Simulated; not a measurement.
RbAlO2: settings compared

The input file (plane waves):

```yaml
crystal:
  lattice:
    - [0.0, 3.979196, 3.979196]
    - [3.979196, 0.0, 3.979196]
    - [3.979196, 3.979196, 0.0]
  atoms:
    - { symbol: O, position: [0.125, 0.125, 0.125] }
    - { symbol: O, position: [0.625, 0.125, 0.125] }
    - { symbol: O, position: [0.125, 0.125, 0.625] }
    - { symbol: O, position: [0.125, 0.625, 0.125] }
    - { symbol: Al, position: [0.0, 0.0, 0.0] }
    - { symbol: Al, position: [0.25, 0.25, 0.25] }
    - { symbol: Rb, position: [0.5, 0.5, 0.5] }
    - { symbol: Rb, position: [0.75, 0.75, 0.75] }
  symmetry: { tolerance: 0.0003 }
kpoints:
  mp_grid: { grid: [4, 4, 4], shift: [0, 0, 0] }
magnetization:
  spin_polarized: false
scf:
  occupations: { method: fermi_dirac }
hamiltonian:
  pseudopotentials: { kind: paw }
  xc: r2scan
basis:
  ecutwfc: 500
output:
  forces: true
  stress: true
  eigenvalues: true
```

Run with:

```bash
dft run input.yaml --threads 1 --pin off --max-ram 2560MiB --backend cpu --events-out ev --progress --plain --runs-dir out
```

Origin of the cell: a known structure type with other elements, at an estimated volume, so it need not be a known compound.

The smearing width isn't typed, so it takes its default of 0.1 eV.

Output of this run (shortened):

```
SCF iter   1: F=—  HF=-9922.605957 eV  Δρ=6.17e-3  dr2=5.04e-2  dr2_τ=3.84e-1
SCF iter   2: F=—  HF=-9922.844645 eV  Δρ=3.80e-3  dr2=8.90e-3  dr2_τ=1.59e-3  defer=16
SCF iter   3: F=—  HF=-9922.843599 eV  Δρ=1.11e-3  dr2=1.25e-3  dr2_τ=1.67e-4  defer=8
SCF iter   4: F=—  HF=-9922.843399 eV  Δρ=2.42e-4  dr2=4.97e-5  dr2_τ=5.67e-6  defer=8
SCF iter   5: F=—  HF=-9922.843500 eV  Δρ=7.28e-5  dr2=7.65e-6  dr2_τ=3.90e-7  defer=8
SCF iter   6: F=—  HF=-9922.843499 eV  Δρ=1.03e-5  dr2=1.40e-7  dr2_τ=6.64e-9  defer=8
SCF iter   7: F=-9922.843500 eV  HF=-9922.843500 eV  Δρ=1.58e-6  dr2=2.55e-9  dr2_τ=3.70e-10
SCF 1 converged in 7 iterations: F = -9922.843500 eV  dr2 = 2.55e-9
SCF converged after 7 iterations
Free energy (F): -9922.843500 eV
Harris-Foulkes:  -9922.843500 eV  (|F-HF|=2.42e-9)
Internal energy: -9922.843500 eV  (E = F + TS)
E sigma→0 (E₀):  -9922.843500 eV
Fermi energy:    7.351196 eV
--- Per-component energies (eV) ---
  E_band       = -185.877266
  E_kinetic    = 1157.814561
  E_local      = -2535.834768  (includes V_loc(G=0)·N_el)
  E_nonlocal   = 553.572064
  E_hartree    = 811.573939
  E_xc         = -624.442534
  E_vxc        = -799.107429  (∫ρ·V_xc dr)
  E_paw        = -6859.006473  (= ΣΔE_a)
  E_vpaw       = -233.315745  (= ΣTr[D̂ρ^β])
  E_aug_tail   = 0.004501  (compensation charges beyond the density's cutoff)
  E_vtau       = 47.840919  (kinetic-family band-sum trace: ∫τ·v_τ [+ j·A + Jᵃ·Aᵃ] dr)
  E_ewald      = -2425.982955
  E_core_change = -0.541835  (= ΣΔE_core)
  E_smearing   = -0.000000  (= −TS)
  Σ components = -9922.843500   (vs F -9922.843500, Δ=0.00e0)
--- Forces (eV/Å), atoms counted from 1 ---
  atom   1  O      0.000000    -0.000000    -0.000000
  atom   2  O      0.000000    -0.000000    -0.000000
  atom   3  O      0.000000     0.000000    -0.000000
  atom   4  O      0.000000    -0.000000     0.000000
  atom   5  Al    -0.000000    -0.000000    -0.000000
  atom   6  Al    -0.000000     0.000000     0.000000
  atom   7  Rb     0.000000    -0.000000     0.000000
  atom   8  Rb    -0.000000    -0.000000     0.000000
  max |Σ_I F_I| component: 1.50e-17 eV/Å
--- Stress (GPa, compression-positive) ---
        2.611805      -0.000000      -0.000000
       -0.000000       2.611805       0.000000
       -0.000000       0.000000       2.611805
  P = ⅓ Tr σ = 2.6118 GPa (26.118 kbar)
```

The same input was run again with these changes:

1. `scf.n_extra_bands` default → 16; `accuracy` default → high
2. `hamiltonian.dispersion` default → d4
3. `magnetization` { spin_polarized: false } → { spin_polarized: true } (starts: ferro); `scf.convergence.dr2_threshold` default → 1.0e-06; typed moments: O1 2, O2 1, O3 2, O4 3, Al5 2, Al6 1, Rb7 1, Rb8 2
4. `hamiltonian.xc` r2scan → PBE-sol; `scf.max_iter` default → 100

| run | end | SCF iterations | P (GPa) | max force component (eV/Å) | moment (μB) | ΔE(σ→0) (meV/atom) |
| --- | --- | --- | --- | --- | --- | --- |
| base | converged | 7 | 2.61 | 0.000 | – | 0 |
| 1 | converged | 9 | 2.61 | 0.000 | – | 0.00 |
| 2 | converged | 7 | 2.09 | 0.000 | – | – |
| 3 | converged | 18 | 2.61 | 0.000 | 0.00 | 0.00 |
| 4 | input refused | 0 | – | – | – | – |

Energies are compared only where functional, datasets, charge and starting cell are the same.

Run 3: a starting moment was lost; the SCF threshold is loose for forces.

The base run took 4.5 s on 1 thread of Intel(R) Xeon(R) 6975P-C (Granite Rapids), on a shared host, peak memory 0.77 GiB, from the program's own first density.
